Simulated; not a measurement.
Method: DFT PBE, scalar-relativistic, plane waves, PAW. All cells share a 420 eV cutoff and Γ-centred k meshes spaced about 0.3 Å⁻¹ or finer (0.25 for metals, 2π included). No spin polarisation.

All energies are static (0 K, no zero-point motion).

Two relaxed structures of Mg₃Se₄:

A.

```
Mg Se
1.0
     4.38559   -5.52369    0.00000
     4.38559    5.52369    0.00000
     0.00000    0.00000    3.26443
Mg Se
3 4
Cartesian
  2.1928 -2.7618 1.6322
  2.1928 2.7618 1.6322
  0.0000 0.0000 0.0000
  2.1698 0.0000 1.6322
  6.6013 0.0000 1.6322
  4.3856 -2.8007 0.0000
  4.3856 2.8007 0.0000
```

B.

```
Mg Se
1.0
     4.03615    0.00000    0.00000
    -2.01808    3.49541    0.00000
     0.00000    0.00000   11.26096
Mg Se
3 4
Cartesian
  0.0000 0.0000 0.0000
  2.0181 1.1651 8.0887
  0.0000 2.3303 3.1723
  0.0000 2.3303 9.7065
  2.0181 1.1651 1.5545
  0.0000 0.0000 4.4316
  0.0000 0.0000 6.8294
```

Question: Which is lower in energy, and by how much?

Answer: B is lower, by 177 meV/atom. A has space group Cmmm (No. 65), 22.6 Å³/atom and no gap on its mesh; B has space group P-3m1 (No. 164), 22.7 Å³/atom and a gap of 0.72 eV. Counting Se atoms around Mg (those within 1.25 times the shortest such distance or 1.15 times the sum of covalent radii, 1.27 where that leaves under three), A and B both have Mg 6. B holds Se–Se pairs (shortest 2.40 Å); in A the shortest Se–Se distance is 3.26 Å. Both come from trial cells of a structure search.

Kohn–Sham gaps at this level usually fall short of measured ones. With atoms moved at random, B came back. A had no clear such test and can be a saddle point.

Wall-clock times, where recorded: PBE cell relaxation (2 runs, 7 atoms), 2.2 to 4.8 min each on one thread; PBE phonon run, 29 min on 3 threads. They ran on Arm Neoverse V2. Launch command of the longest: `dft run input.yaml --threads 3 --pin off --max-ram 7680MiB --backend cpu --events-out ev --progress --plain --runs-dir out`. This isn't a like-for-like benchmark. The hosts were shared, so the times are rough. The program was a development build.
